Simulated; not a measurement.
Input

```yaml
crystal:
  lattice:
    - [2.5215169607, 0.0, 0.0]
    - [0.0, 2.5215169607, 0.0]
    - [0.0, 0.0, 2.5215169607]
  atoms:
    - { symbol: Rh, position: [0.0, 0.0, 0.0] }
hamiltonian:
  xc: rpbe
  pseudopotentials:
    kind: paw
    paw:
      Rh: "pseudopotentials/Rh.paw"
basis:
  ecutwfc: 420
  fft_grid_basis: typed
kpoints:
  mp_grid: { grid: [14, 14, 14], shift: [0, 0, 0] }
magnetization:
  spin_polarized: false
scf:
  occupations: { method: fermi_dirac, width: 0.1 }
  lower_state_search: "off"
output:
  stress: true
  write_density: true
  write_potential: true
  elf: true
  volumetric_format: npy
```

Terminal output

```
Engine: dft, aarch64-unknown-linux-gnu
Pseudopotentials: kind: paw
Pseudopotential: Rh, paw, valence charge 17, recommended cutoff 420 eV (normal) 
Functional definition: RPBE
  parameter kappa = 0.804
  parameter beta = 0.06672455060314922
  exchange = rpbe_x(kappa = kappa, mu = beta*pi^2/3)
  correlation = pbe_c(beta = beta)
Crystal: 1 atoms, lattice volume = 16.032 Å³
Basis set: ecut = 420 eV, 305 PW (Γ)
Bands: 13, of which v1, the nominal top of the filled ones, is band 9 counted from 1 (8 counted from 0)
Symmetry: 48 space group operations
Space group: Pm-3m (ITA 221), of the structure as read, at distance tolerance 2.5e-5 Å
k-points: 120 of 2744
Non-local potential: Rh, projectors of the file, l = 0: 3, l = 1: 2, l = 2: 2, l = 3: 1
PAW form: soft (Blöchl's): semilocal exchange-correlation on the pseudo side does not see the compensation charge
PAW frozen core: Rh, regenerated for the run's functional, and the local potential with it (the file was generated under x = pbe(κ = 0.804, μ = 0.2195149727645171), c = pbe(β = 0.06672455060314922))
PAW one-centre angular grid: Rh, 590 points (default); XC on 64 Gauss nodes
Initial density: superposition of atomic densities (neutral atoms: chi_scale 0, normalization atom), corrected by the library's trained network
Initial wavefunctions: pseudopotential atomic-orbital guess
Functional: x = rpbe, c = pbe(β = 0.06672455060314922)
SCF iter   1: F=—  HF=-6409.635810 eV  |F-HF|=—  |Δ(HF+E_count)|=         —  Δρ=9.10e-3  dr2=1.21e-2  ethr=1.77e-3  ⟨swp⟩=4.8  Hψ=8398  notcnv=0
SCF iter   2: F=—  HF=-6409.633701 eV  |F-HF|=—  |Δ(HF+E_count)|=   2.11e-3  Δρ=3.77e-3  dr2=1.75e-3  ethr=7.11e-5  ⟨swp⟩=1.0  Hψ=2520  notcnv=0
SCF iter   3: F=—  HF=-6409.633514 eV  |F-HF|=—  |Δ(HF+E_count)|=   1.87e-4  Δρ=7.98e-4  dr2=3.35e-5  ethr=1.03e-5  ⟨swp⟩=2.3  Hψ=2022  notcnv=0
SCF iter   4: F=—  HF=-6409.633550 eV  |F-HF|=—  |Δ(HF+E_count)|=   3.63e-5  Δρ=7.20e-5  dr2=6.67e-7  ethr=1.97e-7  ⟨swp⟩=2.1  Hψ=2271  notcnv=0
iter 5 did not close the SCF: its close was put off for the readings that it lacked (scf_convergence_deferred on its scf_iter line)
SCF iter   5: F=-6409.633551 eV  HF=-6409.633551 eV  |F-HF|=1.49e-8  |Δ(HF+E_count)|=   1.20e-7  Δρ=1.26e-5  dr2=2.29e-8  ethr=3.92e-9  ⟨swp⟩=2.0  Hψ=2083  notcnv=0
SCF iter   6: F=-6409.633551 eV  HF=-6409.633551 eV  |F-HF|=6.00e-11  |Δ(HF+E_count)|=   3.97e-9  Δρ=9.61e-7  dr2=1.13e-10  ethr=1.35e-10  ⟨swp⟩=4.9  Hψ=7892  notcnv=0
SCF 1 converged in 6 iterations: F = -6409.633551 eV  dr2 = 1.13e-10
SCF converged after 6 iterations
Free energy (F): -6409.633551 eV
Harris-Foulkes:  -6409.633551 eV  (|F-HF|=6.00e-11)
Internal energy: -6409.579505 eV  (E = F + TS)
E sigma→0 (E₀):  -6409.606528 eV
Entropy (-TS):   -0.054045 eV (-54.045 meV/atom)
Fermi energy:    18.559651 eV
--- Per-component energies (eV) ---
  E_band       = -143.511734
  E_kinetic    = 573.776246
  E_local      = -1839.345526  (includes V_loc(G=0)·N_el)
  E_nonlocal   = 356.562149
  E_hartree    = 657.579494
  E_xc         = -221.299332
  E_vxc        = -277.349561  (∫ρ·V_xc dr)
  E_paw        = -3595.419359  (= ΣΔE_a)
  E_vpaw       = -272.314429  (= ΣTr[D̂ρ^β])
  E_aug_tail   = 0.000911  (compensation charges beyond the density's cutoff)
  E_ewald      = -2341.329976
  E_core_change = -0.104111  (= ΣΔE_core)
  E_smearing   = -0.054045  (= −TS)
  E_closure    = -0.000000  (closes the sum)
  Σ components = -6409.633551   (vs F -6409.633551, Δ=0.00e0)
--- Stress (GPa, compression-positive) ---
        7.360095       0.000000      -0.000000
        0.000000       7.360095       0.000000
        0.000000       0.000000       7.360095
  P = ⅓ Tr σ = 7.3601 GPa (73.601 kbar)
--- Band table (eV; the first three rows and the last of 120) ---
  k-point 0: bands = ["-59.9458", "-27.4475", "-27.4475", "-27.4475", "11.7543", "13.3711", "13.3711", "19.3170", "19.3170", "19.3170", "35.4475", "35.4475", "35.4475"]
  k-point 1: bands = ["-59.9416", "-27.4855", "-27.4444", "-27.4444", "11.9019", "13.4004", "13.5087", "19.1894", "19.1894", "19.3270", "34.4523", "35.7058", "35.7058"]
  k-point 2: bands = ["-59.9298", "-27.5909", "-27.4356", "-27.4356", "12.2923", "13.4835", "13.9468", "18.8473", "18.8473", "19.3550", "32.4453", "36.4324", "36.4324"]
  k-point 119: bands = ["-59.6969", "-28.0096", "-28.0096", "-28.0096", "14.0398", "14.0398", "14.0398", "21.0411", "21.0411", "28.6863", "30.8124", "30.8124", "30.8124"]
```

Cost: the RPBE equation of state behind this needed 1.3 s of wall time on 2 threads of Arm Neoverse V1. The host was shared, and the program was a development build.
